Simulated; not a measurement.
CsBr built on the rocksalt prototype, relaxed with r2SCAN. It is cubic, Fm-3m (No. 225); conventional cell a = 7.314 Å, 48.91 Å³ an atom. Cs is surrounded by 6 Br at 3.66 Å; Br is surrounded by 6 Cs at 3.66 Å.

The axes x, y and z are those of this cell:
```
Cs Br
1.0
     0.00000    3.65696    3.65696
     3.65696    0.00000    3.65696
     3.65696    3.65696    0.00000
Cs Br
1 1
Cartesian
  0.0000 0.0000 0.0000
  3.6570 3.6570 3.6570
```

Unstrained: The PBE gap is direct at Γ: 4.349 eV. r2SCAN gives a direct gap of 4.908 eV at Γ. The HSE06 gap is direct at Γ: 5.468 eV. Meshes: PBE 6×6×6, r2SCAN 6×6×6, HSE06 4×4×4. Strains are changes of length per length. After each strain the atoms were relaxed again with r2SCAN within the symmetry that the strain leaves, so tilts or polar shifts that break it weren't tested; points keep the names that they have in the unstrained zone. Spin-unpolarised throughout. Whether this structure exists isn't addressed.

(1) Estimate what biaxial +2.43 % in x and y, z held does to the gap.

(2) One strain changed the r2SCAN stress by xx +2.33, yy +0.21, zz +0.21 GPa (compression positive) and the gap by +0.035 eV (PBE), +0.025 eV (r2SCAN), +0.037 eV (HSE06). Which kind of strain was it, and roughly how large?

(3) One strain changed the r2SCAN stress by xx -0.08, yy -0.08, zz -0.59 GPa (compression positive) and the gap by -0.071 eV (PBE), -0.073 eV (r2SCAN), -0.076 eV (HSE06). Which kind of strain was it, and roughly how large?

Answers

(1) PBE: the gap goes from 4.349 to 4.208 eV (-0.141 eV); with r2SCAN the top three valence levels at Γ, degenerate before, become 1+2 from the top over 34 meV. r2SCAN: the gap goes from 4.908 to 4.764 eV (-0.144 eV). HSE06: the gap goes from 5.468 to 5.317 eV (-0.151 eV). The r2SCAN energy rises by 5.1 meV an atom.

(2) Uniaxial -5.31 % along x, other directions held. The pattern of the stress gives the kind; the size needs the stiffness, so it is an estimate.

(3) Uniaxial +2.38 % along z, other directions held. The pattern of the stress gives the kind; the size needs the stiffness, so it is an estimate.

The runs are scalar-relativistic, without spin-orbit coupling.

The meshes of the hybrids are coarse, so their gaps aren't converged to the digits shown.

The splittings at Γ are without spin-orbit coupling, which regroups them where it is of like size or larger.

Wall time of the runs with 2 atoms in the input: PBE single point (4 runs), 1.1 to 5 s each; r2SCAN single point (4 runs), 2.8 to 10 s each; HSE06 single point (4 runs), 29 s to 4 min each. They ran on 2 to 4 threads (processor not recorded). Launch command of the longest: `dft run input.yaml --threads 2 --pin off --max-ram 2211MiB --backend cpu --events-out ev --progress --plain --runs-dir out`. The times give a sense of scale, and aren't a controlled comparison. The program was a development build.
